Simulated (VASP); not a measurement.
**SiS2: single point with PBE**

Crystal: SiS2.

```
Si S
1.0
    -4.42464    4.42464    4.42464
     4.42464   -4.42464    4.42464
     4.42464    4.42464   -4.42464
Si S
3 6
Direct
  0.50000 0.00000 0.50000
  0.50000 0.50000 0.00000
  0.00000 0.50000 0.50000
  0.50000 0.75000 0.25000
  0.50000 0.25000 0.75000
  0.25000 0.75000 0.50000
  0.75000 0.25000 0.50000
  0.25000 0.50000 0.75000
  0.75000 0.50000 0.25000
```

The cell was built by a generator and needn't be a form met in nature.

```json
{
  "Program": "VASP 6.6.1",
  "Task": "single point",
  "Functional": "PBE",
  "Potentials or basis": "VASP PAW PBE potentials, release 64 (Si, S)",
  "Cutoff": "520 eV",
  "k mesh": "6 × 6 × 6",
  "Occupations": "gaussian, width 0.1 eV",
  "Spin": "no spin polarisation",
  "Dipole correction": "no",
  "Further INCAR settings": "ALGO = Normal; EDIFF = 1e-06; NBANDS = 34"
}
```

```json
{"Pressure": "-0.1 GPa", "Band gap on the k mesh": "none (metal or under the smearing width)"}
```

Levels at points of the mesh, in eV from the Fermi level:
```csv
k point,band 22,band 23,band 24,band 25,band 26,band 27
"(0.00, 0.00, 0.00)",-0.84,-0.23,-0.23,-0.23,2.60,2.60
"(0.50, 0.00, 0.00)",-1.03,-0.33,0.02,0.15,0.25,2.11
"(0.50, 0.50, 0.50)",-0.30,-0.30,-0.30,1.00,1.00,2.11
```

Wall time 3.4 min on 1 thread of Intel(R) Xeon(R) Platinum 8488C (Sapphire Rapids), with other jobs on the host, peak memory 0.54 GiB.
